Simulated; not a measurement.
All numbers below come from DFT PBE, scalar-relativistic, plane waves, PAW. Settings: cutoff 420 eV, Γ-centred meshes spaced at most about 0.3 Å⁻¹, and about 0.25 Å⁻¹ or finer for metals (2π included), Gaussian smearing. No spin polarisation.

Each guess is relaxed in cell and atoms at zero pressure, on a coarse mesh first where it starts far from rest and then on a converged one. The steps can't lower the symmetry of the start, but it can rise. Energies are static (0 K, no zero-point motion).

Two unrelaxed guesses for Zr3SiW:

A.

```yaml
crystal:
  lattice:
    - [4.15127, 0.00000, 0.00000]
    - [0.00000, 4.15127, 0.00000]
    - [0.00000, 0.00000, 4.15127]
  atoms:
    - { symbol: Zr, position: [0.50000, 0.00000, 0.00000] }
    - { symbol: Zr, position: [0.00000, 0.50000, 0.00000] }
    - { symbol: Zr, position: [0.00000, 0.00000, 0.50000] }
    - { symbol: Si, position: [0.50000, 0.50000, 0.50000] }
    - { symbol: W, position: [0.00000, 0.00000, 0.00000] }
```

B.

```yaml
crystal:
  lattice:
    - [2.41392, 1.39368, 4.20801]
    - [-2.41392, 1.39368, 4.20801]
    - [0.00000, -2.78736, 4.20801]
  atoms:
    - { symbol: Zr, position: [0.00000, 0.00000, 0.50000] }
    - { symbol: Zr, position: [0.50000, 0.00000, 0.00000] }
    - { symbol: Zr, position: [0.00000, 0.50000, 0.00000] }
    - { symbol: Si, position: [0.00000, 0.00000, 0.00000] }
    - { symbol: W, position: [0.50000, 0.50000, 0.50000] }
```

Problem. Where do they end, and which end is lower?

Solution. B ends lower, by 262 meV/atom. A: Pm-3m at 14.3 Å³/atom → Pm-3m (antiperovskite type) at 25.3 Å³/atom; B: R-3m at 17.0 Å³/atom → Pm-3m (antiperovskite type) at 22.9 Å³/atom. Counting W or Zr atoms around Si (for each partner element, those within 1.25 times its shortest distance or 1.15 times the sum of covalent radii, where it is the nearest in units of that sum or under 1.3; the shortest distance is added where it is long for a bond), the end of A has Si 12 from 3.6 Å and the end of B has Si 6. End of A. Conventional cell: a = 5.022 Å. Zr has 2 W at 2.51 Å, 4 Si at 3.55 Å and 8 Zr at 3.55 Å; around Si lie 12 Zr at 3.55 Å; around W lie 6 Zr at 2.51 Å. End of B. Conventional cell: a = 4.858 Å. Zr has 2 Si at 2.43 Å, 4 W at 3.44 Å and 8 Zr at 3.44 Å; Si has 6 Zr at 2.43 Å; around W lie 12 Zr at 3.44 Å.

Ends held by symmetry can be saddle points. Neither end is the lowest form computed: that has space group I4mm (No. 107) and lies 0.91 eV/atom below the better end. Even the lowest of the cells shown lies +0.69 eV/atom against the elements. These runs have no spin–orbit coupling, which can matter for W.

Some structure types and database cells were kept out of the candidates from the start, so a known form may be missing.
